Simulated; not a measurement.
RbCa₂Ta₃O₁₀ — ¹⁷O NMR of the central transition

Cell: an entry of the Crystallography Open Database (COD), ions relaxed with PBE at fixed cell.

Space group P4/mmm (No. 123); a = 3.8573, c = 15.0440 Å.

```
site  Wyckoff  site symmetry       x       y       z
  Rb       1d          4/mmm  0.5000  0.5000  0.5000
  Ca       2h            4mm  0.5000  0.5000  0.1508
 Ta4       1a          4/mmm  0.0000  0.0000  0.0000
 Ta5       2g            4mm  0.0000  0.0000  0.2857
  O7       2g            4mm  0.0000  0.0000  0.4044
  O9       4i           2mm.  0.0000  0.5000  0.2555
 O13       2f           mmm.  0.0000  0.5000  0.0000
 O15       2g            4mm  0.0000  0.0000  0.1306
```

One atom of each set is listed.

Method: Kohn–Sham DFT, r2SCAN, plane waves and PAW, scalar-relativistic, 500 eV cutoff, Γ-centred 5×5×2 k-points, Fermi–Dirac smearing 0.02 eV.

¹⁷O has I = 5/2 and Q = -25.58 mb (Pyykkö 2018); at 23.5 T its Larmor frequency is ν₀ = 135.7 MHz. Only the quadrupole interaction is simulated: positions count from each site's isotropic chemical shift, and J coupling is left out, as are shift anisotropy and dipolar coupling, which fast spinning averages.

Q: What does the ¹⁷O spectrum (fast magic-angle spinning) show for each site?

A: 

```
site                                           first shell  C_Q (MHz)     η  P_Q (MHz)  δ_QIS (ppm)  breadth (kHz)
  O7                   1 Ta at 1.79 Å; also 4 Rb at 3.08 Å       2.73  0.00       2.73        -2.43          0.708
  O9       2 Ta at 1.98 Å, angle 154°; also 2 Ca at 2.49 Å      -1.75  0.91       1.98        -1.28          0.387
 O13       2 Ta at 1.93 Å, angle 180°; also 4 Ca at 2.98 Å     -0.413  0.08      0.414      -0.0558         0.0166
 O15  2 Ta at 1.96–2.33 Å, angle 180°; also 4 Ca at 2.74 Å      0.135  0.00      0.135     -0.00595        0.00173
```

δ_QIS = −(ν_Q²/30ν₀²)[I(I+1) − 3/4](1 + η²/3) × 10⁶ ppm with ν_Q = 3|C_Q|/[2I(2I−1)]; it falls as 1/B₀² in ppm, and the breadth as 1/B₀ in kHz.

An axis of threefold or higher order runs through O7 and O15, so V_zz lies along it and η is zero.

The largest force is 0.6 eV/Å, so the atoms aren't at the calculated equilibrium and relaxing them would move these values. Without spin–orbit coupling the gradients at and beside Ta can be off by some per cent, at some sites by more. The database positions were far from equilibrium, so the relaxed structure may not be the compound's real one.

The run behind this (16 atoms in its input) needed 16 s of wall time on one thread of AMD EPYC 9R45 (Zen 5). Command: `dft run input.yaml --threads 1 --pin off --max-ram 2560MiB --backend cpu --events-out ev --progress --plain --runs-dir out`. The host was shared, so the time is rough. The program was a development build.
